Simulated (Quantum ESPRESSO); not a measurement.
ZrP, 2 atoms in the cell. The cell holds a sheet with vacuum, 2 atoms: a = 2.817 Å, b = 5.030 Å, c = 23.800 Å, α = 90.00°, β = 90.00°, γ = 90.00°. The cell was built by a generator and needn't be a form met in nature.

* Program: Quantum ESPRESSO 7.5
* Task: work function
* Functional: PBE
* Potentials or basis: PseudoDojo 0.4.1 SR PBE standard
* Cutoff: 898 eV
* Density cutoff: 3592 eV
* k mesh: 9 × 5 × 1
* Occupations: fermi-dirac, width 0.1 eV
* Spin: no spin polarisation
* Boundary across the vacuum: none
* Mixing mode: local-TF
* Mixing beta: 0.3
* Most SCF iterations: 150
* SCF threshold: 2e-09 Ry

Potentials or basis: PseudoDojo 0.4.1 SR PBE standard.

The run is started by

```console
$ OMP_NUM_THREADS=1 mpirun -n 2 pw.x -nk 2 -in pw.in > pw.out
$ OMP_NUM_THREADS=1 mpirun -n 1 pp.x -in pp_density.in > pp_density.out
$ OMP_NUM_THREADS=1 mpirun -n 1 pp.x -in pp_potential.in > pp_potential.out
$ OMP_NUM_THREADS=1 mpirun -n 1 pp.x -in pp_elf.in > pp_elf.out
```

Hardware: 2 MPI ranks on Intel(R) Xeon(R) Processor @ 2.50GHz (Skylake/Cascade Lake), with other jobs on the host.

Q: How long does it take, and how much memory?

A: Wall time 5.3 min on 2 MPI ranks on Intel(R) Xeon(R) Processor @ 2.50GHz (Skylake/Cascade Lake), on a shared host, peak memory 0.56 GiB a rank. Counts: scf iterations 18, k pools 2, bands 15, k points 15, g dense 164739.
